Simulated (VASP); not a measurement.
# A slab model of a single sheet of MoS2

How does a single sheet of MoS2 behave as a surface?

Program: VASP 6.6.1. Level of theory: PBE with D3(BJ), no spin polarisation; plane waves and PAW (S, Mo). Results are calculated unless marked as measured.

## (1) Set-up

The cell holds 3 atoms: 2 S and 1 Mo. Cell: a = 3.160 Å, b = 3.160 Å, c = 18.081 Å, α = 90.0°, β = 90.0°, γ = 120.0°. It derives from MoS2. 1 sheet cut from a layered arrangement of the crystal. Vacuum lies along c.

As a file:

```xyz
3
Lattice="3.1600 0.0000 0.0000 -1.5800 2.7366 0.0000 0.0000 0.0000 18.0812" Properties=species:S:1:pos:R:3
S     0.0000    0.0000   10.5812
S     0.0000    0.0000    7.5000
Mo    1.5800    0.9122    9.0375
```

## (2) Surface relaxation

All atoms relax at the fixed cell.

File INCAR:

```
SYSTEM = MoS2
PREC = Normal
ENCUT = 300
EDIFF = 1E-05
NELM = 120
ISMEAR = 0
SIGMA = 0.05
LREAL = .FALSE.
ALGO = Fast
GGA = PE
IVDW = 12
NBANDS = 15
LASPH = .TRUE.
LORBIT = 11
LWAVE = .FALSE.
LCHARG = .FALSE.
KPAR = 2
IBRION = 2
NSW = 40
ISIF = 2
EDIFFG = -0.03
POTIM = 0.4
MAXMIX = 40
IDIPOL = 3
LDIPOL = .TRUE.
DIPOL = 0.5 0.5 0.5
```

File POSCAR:

```
MoS2
1.0
    3.1600000000      0.0000000000      0.0000000000
   -1.5800000000      2.7366402760      0.0000000000
    0.0000000000      0.0000000000     18.0811500000
S Mo
2 1
Direct
    0.0000000000      0.0000000000      0.5852033750
    0.0000000000      0.0000000000      0.4147966250
    0.6666666670      0.3333333330      0.4998299330
```

File KPOINTS:

```
Automatic mesh
0
Gamma
9 9 1
0 0 0
```

PAW data sets: S and Mo (PBE family, release 64).

On the command line:

```console
$ mpirun -np 2 vasp_std
```

The program printed:

```text
[banner, memory and clock lines left out]
running    2 mpi-ranks, on    1 nodes
 distrk:  each k-point on    1 cores,    2 groups
 distr:  one band on    1 cores,    1 groups

 POSCAR found type information on POSCAR S Mo
 POSCAR found :  2 types and       3 ions
 LDA part: xc-table for (Slater+PW92), standard interpolation
 POSCAR, INCAR and KPOINTS ok, starting setup
 FFT: planning ... GRIDC
 FFT: planning ... GRID_SOFT
 FFT: planning ... GRID
 WAVECAR not read
 entering main loop
       N       E                     dE             d eps       ncg     rms          rms(c)
DAV:   1     0.982775582174E+02    0.98278E+02   -0.49931E+03   360   0.590E+02
DAV:   2    -0.136034018898E+02   -0.11188E+03   -0.10280E+03   550   0.160E+02
DAV:   3    -0.231107709360E+02   -0.95074E+01   -0.93961E+01   479   0.559E+01
DAV:   4    -0.232900377268E+02   -0.17927E+00   -0.17908E+00   437   0.900E+00
DAV:   5    -0.232953558195E+02   -0.53181E-02   -0.53174E-02   501   0.148E+00    0.276E+01
RMM:   6    -0.220897566214E+02    0.12056E+01   -0.41328E+00   360   0.106E+01    0.953E+00
RMM:   7    -0.218728915098E+02    0.21687E+00   -0.10462E+00   360   0.611E+00    0.734E+00
RMM:   8    -0.217728407307E+02    0.10005E+00   -0.58095E-01   360   0.439E+00    0.140E+00
RMM:   9    -0.217624221219E+02    0.10419E-01   -0.65595E-02   360   0.207E+00    0.531E-01
RMM:  10    -0.217624238658E+02   -0.17440E-05   -0.12235E-02   361   0.705E-01    0.204E-01
RMM:  11    -0.217623826289E+02    0.41237E-04   -0.19512E-03   370   0.309E-01    0.739E-02
RMM:  12    -0.217623972084E+02   -0.14580E-04   -0.76396E-04   368   0.162E-01    0.256E-02
RMM:  13    -0.217624750481E+02   -0.77840E-04   -0.16822E-04   366   0.829E-02    0.189E-02
RMM:  14    -0.217625868169E+02   -0.11177E-03   -0.13689E-04   350   0.592E-02    0.940E-03
RMM:  15    -0.217626114551E+02   -0.24638E-04   -0.31743E-05   281   0.333E-02    0.962E-03
RMM:  16    -0.217626522345E+02   -0.40779E-04   -0.45705E-05   300   0.289E-02    0.566E-03
RMM:  17    -0.217626730476E+02   -0.20813E-04   -0.52547E-06   244   0.151E-02    0.382E-03
RMM:  18    -0.217627105226E+02   -0.37475E-04   -0.76228E-06   243   0.134E-02    0.552E-03
RMM:  19    -0.217627150034E+02   -0.44809E-05   -0.20834E-06   229   0.909E-03
   1 F= -.22723718E+02 E0= -.22723718E+02  d E =-.227237E+02
 curvature:   0.00 expect dE= 0.000E+00 dE for cont linesearch  0.000E+00
 trial: gam= 0.00000 g(F)=  0.211E-01 g(S)=  0.000E+00 ort = 0.000E+00 (trialstep = 0.100E+01)
 search vector abs. value=  0.211E-01
 bond charge predicted
       N       E                     dE             d eps       ncg     rms          rms(c)
DAV:   1    -0.217765365722E+02   -0.13826E-01   -0.88730E-01   423   0.517E+00    0.889E-01
RMM:   2    -0.217803842195E+02   -0.38476E-02   -0.30135E-02   360   0.123E+00    0.361E-01
RMM:   3    -0.217789793892E+02    0.14048E-02   -0.10098E-02   360   0.604E-01    0.167E-01
RMM:   4    -0.217796589518E+02   -0.67956E-03   -0.81352E-03   364   0.470E-01    0.158E-01
RMM:   5    -0.217792511713E+02    0.40778E-03   -0.20030E-03   360   0.284E-01    0.529E-02
RMM:   6    -0.217792952036E+02   -0.44032E-04   -0.22849E-04   360   0.987E-02    0.186E-02
RMM:   7    -0.217793040551E+02   -0.88515E-05   -0.49525E-05   323   0.436E-02
   2 F= -.22736175E+02 E0= -.22736175E+02  d E =-.124573E-01
[...]
3 F= -.22736660E+02 E0= -.22736660E+02  d E =-.129421E-01
[...]
4 F= -.22736682E+02 E0= -.22736682E+02  d E =-.129642E-01
[...]
5 F= -.22736683E+02 E0= -.22736683E+02  d E =-.129650E-01
[...]
6 F= -.22736745E+02 E0= -.22736745E+02  d E =-.626235E-04
 trial-energy change:   -0.000063  1 .order   -0.000072   -0.001041    0.000896
 step:   0.5645(harm=  0.5645)  dis= 0.00232  next Energy=   -22.736962 (dE=-0.280E-03)
 bond charge predicted
       N       E                     dE             d eps       ncg     rms          rms(c)
DAV:   1    -0.217813226151E+02   -0.31815E-04   -0.20691E-02   374   0.817E-01    0.905E-02
RMM:   2    -0.217813386015E+02   -0.15986E-04   -0.31561E-04   360   0.134E-01    0.257E-02
RMM:   3    -0.217813456993E+02   -0.70978E-05   -0.43623E-05   337   0.491E-02
   7 F= -.22736973E+02 E0= -.22736973E+02  d E =-.290575E-03
 curvature:  -0.30 expect dE=-0.295E-05 dE for cont linesearch -0.217E-05
 trial: gam=-0.08565 g(F)=  0.982E-05 g(S)=  0.000E+00 ort = 0.872E-04 (trialstep = 0.953E+00)
 search vector abs. value=  0.262E-05
 reached required accuracy - stopping structural energy minimisation
```

Elapsed: 30 s, on 2 MPI ranks of AMD EPYC 7R43, shared host; peak memory 0.26 GiB.

Lines that name or quote the potential files are left out of all logs, and their timing lines are given in words.

OUTCAR, selected parts (step 2):

```text
ion  position               nearest neighbor table
   1  0.000  0.000  0.585-   3 2.39   3 2.39   3 2.39
   2  0.000  0.000  0.415-   3 2.39   3 2.39   3 2.39
   3  0.667  0.333  0.500-   2 2.39   2 2.39   2 2.39   1 2.39   1 2.39   1 2.39

  LATTYP: Found a hexagonal cell.
 ALAT       =     3.1600000000
 C/A-ratio  =     5.7218829114

 Subroutine GETGRP returns: Found  6 space group operations
 (whereof  6 operations were pure point group operations)

The static configuration has the point symmetry C_3v.

 Found     12 irreducible k-points:

   k-points           NKPTS =     12   k-points in BZ     NKDIM =     12   number of bands    NBANDS=     15

   dimension x,y,z NGX =    14 NGY =   14 NGZ =   80
   dimension x,y,z NGXF=    28 NGYF=   28 NGZF=  160

   ENCUT  =  300.0 eV  22.05 Ry    4.70 a.u.   4.46  4.46 25.54*2*pi/ulx,y,z

   NELECT =      18.0000    total number of electrons

 k-points in reciprocal lattice and weights: Automatic mesh
   0.00000000  0.00000000  0.00000000       0.012
   0.11111111  0.00000000  0.00000000       0.074
   0.22222222 -0.00000000  0.00000000       0.074
   0.33333333  0.00000000  0.00000000       0.074
   0.44444444 -0.00000000  0.00000000       0.074
   0.11111111  0.11111111  0.00000000       0.074
   0.22222222  0.11111111  0.00000000       0.148
   0.33333333  0.11111111  0.00000000       0.148
   0.44444444  0.11111111  0.00000000       0.074
   0.22222222  0.22222222  0.00000000       0.074
   0.33333333  0.22222222  0.00000000       0.148
   0.33333333  0.33333333  0.00000000       0.025

 Edisp (eV)   -0.95546

 dipolmoment           0.000000      0.000000      0.000038 electrons x Angstroem

 average (electrostatic) potential at core
       1 -93.4191       2 -93.4185       3 -45.5257

 E-fermi :  -1.8917

 k-point     1 :       0.0000    0.0000    0.0000
  band No.  band energies     occupation
    ...
      5      -4.7023      2.00000
      6      -3.9392      2.00000
      7      -3.5701      2.00000
      8      -3.5701      2.00000
      9      -2.2093      2.00000
     10       0.7238      0.00000
     11       0.7238      0.00000
     12       0.9421      0.00000
     13       0.9421      0.00000
     14       3.2366      0.00000
    ...

 k-point     2 :       0.1111    0.0000    0.0000
  band No.  band energies     occupation
    ...
      5      -4.6080      2.00000
      6      -4.5074      2.00000
      7      -3.8532      2.00000
      8      -3.2050      2.00000
      9      -2.3003      2.00000
     10       0.4815      0.00000
     11       0.5203      0.00000
     12       0.7429      0.00000
     13       1.0208      0.00000
     14       3.5255      0.00000
    ...

 k-point     3 :       0.2222   -0.0000    0.0000
  band No.  band energies     occupation
    ...
      5      -5.4933      2.00000
      6      -4.4307      2.00000
      7      -3.9989      2.00000
      8      -3.3599      2.00000
      9      -2.7412      2.00000
     10       0.0442      0.00000
     11       0.3583      0.00000
     12       0.6881      0.00000
     13       1.5838      0.00000
     14       4.2170      0.00000
    ...

 Edisp (eV)   -0.95563

  Total      -0.38865    -0.38865    -0.23950     0.00000     0.00000     0.00000
  in kB      -3.98231    -3.98231    -2.45407     0.00000     0.00000     0.00000
  external pressure =       -3.47 kB  Pullay stress =        0.00 kB

  energy-cutoff  :      300.00
  volume of cell :      156.36
      direct lattice vectors                 reciprocal lattice vectors
     3.160000000  0.000000000  0.000000000     0.316455696  0.182705781  0.000000000
    -1.580000000  2.736640276  0.000000000     0.000000000  0.365411563  0.000000000
     0.000000000  0.000000000 18.081150000     0.000000000  0.000000000  0.055306217

 POSITION                                       TOTAL-FORCE (eV/Angst)
 -----------------------------------------------------------------------------------
      0.00000      0.00000     10.60596         0.000000     -0.000000      0.004662
     -0.00000      0.00000      7.47303         0.000000      0.000000      0.008200
      1.58000      0.91221      9.03966        -0.000000     -0.000000     -0.012861
 -----------------------------------------------------------------------------------
    total drift:                                0.000003     -0.000002      0.011783

  FREE ENERGIE OF THE ION-ELECTRON SYSTEM (eV)
  ---------------------------------------------------
  free  energy   TOTEN  =       -22.7369733752 eV

  energy  without entropy=      -22.7369733752  energy(sigma->0) =      -22.73697338

 reached required accuracy - stopping structural energy minimisation

 vacuum level on the upper side and lower side of the slab         3.738         3.738

 total charge
# of ion       s       p       d       tot
------------------------------------------
    1        1.364   2.341   0.000   3.705
    2        1.364   2.341   0.000   3.705
    3        0.421   0.612   4.456   5.489
--------------------------------------------------
tot          3.150   5.294   4.456  12.900

[... 3 further parts left out ...]
```

CONTCAR:

```
MoS2
   1.00000000000000
     3.1600000000000001    0.0000000000000000    0.0000000000000000
    -1.5800000000000001    2.7366402760000001    0.0000000000000000
     0.0000000000000000    0.0000000000000000   18.0811500000000009
  S               Mo
     2     1
Direct
     0.0000000000000000    0.0000000000000000    0.5865755204485376
     0.0000000000000000    0.0000000000000000    0.4133050142364940
     0.6666666670000012    0.3333333329999988    0.4999493983149693
```

This run has no spin polarisation, so a moment on Mo, if there is one, isn't seen. The gap is read on the k-mesh alone, so it is an upper bound where the band edges lie off the mesh. The data set Mo keeps the semicore shell frozen, which is cheaper and a little less accurate. The run keeps the 6 symmetry operations of its start, so it cannot find a distortion of lower symmetry.

The steps of the relaxation:

```
step  energy less that of the first step (eV)  largest force (eV/Å)
   1                                   0.0000                0.5662
   2                                  -0.0125                0.1647
   3                                  -0.0129                0.1386
   4                                  -0.0130                0.1269
   5                                  -0.0130                0.1315
   6                                  -0.0130                0.1039
   7                                  -0.0133                0.0129
```

The atoms that moved most (Å):

```
atom     dx     dy      dz  length
  S2  0.000  0.000  -0.027   0.027
  S1  0.000  0.000   0.025   0.025
```

The relaxed structure:

```cif
data_structure
_symmetry_space_group_name_H-M 'P 1'
_symmetry_Int_Tables_number 1
_cell_length_a 3.1600
_cell_length_b 3.1600
_cell_length_c 18.0812
_cell_angle_alpha 90.000
_cell_angle_beta 90.000
_cell_angle_gamma 120.000
_cell_volume 156.36
loop_
_atom_site_label
_atom_site_type_symbol
_atom_site_fract_x
_atom_site_fract_y
_atom_site_fract_z
_atom_site_occupancy
S1 S 0.00000 0.00000 0.58658 1
S2 S 0.00000 0.00000 0.41331 1
Mo3 Mo 0.66667 0.33333 0.49995 1
```

This step gave:

```
electronic cycles                               : 44
electrons                                       : 18
free energy (TOTEN)                             : -22.74 eV
Fermi energy                                    : -1.892 eV
labelled metallic, from the levels on this mesh : no
dipole moment                                   : 0, 0, 3.80e-5 e·Å
gap on the k-mesh                               : 1.752 eV
least direct gap on the k-mesh                  : 1.752 eV
```

The run ended after 7 ionic steps, 0.013 eV below its first step, once the forces on the free atoms met EDIFFG = -0.03.

Only the dipole across the slab is computed (IDIPOL = 3); zeros along the plane are no results.

[end of part 1 of 3]

[Lines on the potential files, build, host, timing and source positions are cut from VASP's logs without a mark.]

[Logs are printed without paths, hosts, clocks, repeated set-up lines and the standing remarks that a program may print on its own settings, such as how far it seeks lower states.]

[Hosts, paths, dates, database ids (printed as entryN), source tags and the programs' standing remarks are cut or masked in the printed files.]

[In band tables of VASP the shares of atoms and orbitals are scaled to a sum of 1 inside the atoms' spheres.]

[Runs that stopped without an error message from VASP are left out.]
